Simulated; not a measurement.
**Charge transition levels of Cu started on a Zr site in cubic perovskite BaZrO3**

Supercell of 40 atoms (a = 8.362 Å, b = 8.362 Å, c = 8.362 Å, α = 90.00°, β = 90.00°, γ = 90.00°), the single k point (¼, ¼, ¼) without its symmetry partners, the program with PAW and plane waves, without spin–orbit coupling. Each charge state was relaxed with PBEsol; where several starts ran, each row takes the lowest. The valence top and gap of the host come from its small cell on a dense mesh, with the band extrema sought between the mesh points, lined up by the mean potential. Energies hold the monopole and alignment terms (assumed dielectric constant 40) and put the Fermi level at the host's valence top.

PBEsol (host gap 3.17 eV):

```tsv
charge	energy less that of q = +1 (eV)	moment (μB)	nearest atoms to the placed atom or the middle of the vacant sites (Å)
+1*	0.000	0 (no spin)	O 2.01, O 2.02, O 2.02, O 2.02, O 2.02, O 2.03
0*	-0.388	1.0	O 1.99, O 1.99, O 2.07, O 2.07, O 2.07, O 2.08
−1	-0.563	2.0	O 2.09, O 2.09, O 2.09, O 2.09, O 2.09, O 2.09
−2	0.452	1.0	O 2.13, O 2.13, O 2.13, O 2.13, O 2.13, O 2.13
```

(1) Where do the PBEsol transition levels lie? A level (q/q′) is [E(q′) − E(q)]/(q − q′).

* the charge sits partly or wholly in a band of the host, so this cell can't place a level with this state, and a match or miss with it says little.

A level within a few tenths of an eV of an edge may be shallow, or near the edge only because that functional's gap is too small. A cell of this size at one k point can't place a shallow carrier.

Semilocal functionals tend to spread a hole or an electron that a hybrid traps.

The ideal cubic host may itself distort around the defect, which enters these energies.

By PBEsol the host's top filled band at this k point lies 0.17 eV below the valence top and its lowest empty band 0.67 eV above the conduction edge. A charge in those bands shifts the levels by as much, and the point-charge term doesn't apply to it.

A level outside the gap means that one of its two charge states isn't stable for a Fermi level in the gap, in this cell.

Results:

(1) Among the charges computed, from the valence top: (+1/0) at -0.39 eV (with a starred state), below the gap; (0/−1) at -0.18 eV (with a starred state), below the gap; (−1/−2) at 1.01 eV.

Wall time of the runs: PBEsol single point (7 runs), 1.1 to 9.9 s each on 2 to 8 threads, plus one NVIDIA GB300 GPU for one of the runs; PBEsol relaxation (4 runs, 40 atoms), 6.2 to 61 s each on 7 to 8 threads, plus one NVIDIA GB200 GPU for 2 of the runs. They ran on 2 to 8 threads of Arm Neoverse V2 (where recorded), plus one NVIDIA GB200 or GB300 GPU for 3 of the runs. Launch command of the longest: `dft run in.yaml --threads 7 --pin off --max-ram 13300MiB --runs-dir r --events-out ev --progress --plain`. Each time covers all that its run computed. Some machines were shared, so the times are rough. The program was a development build.
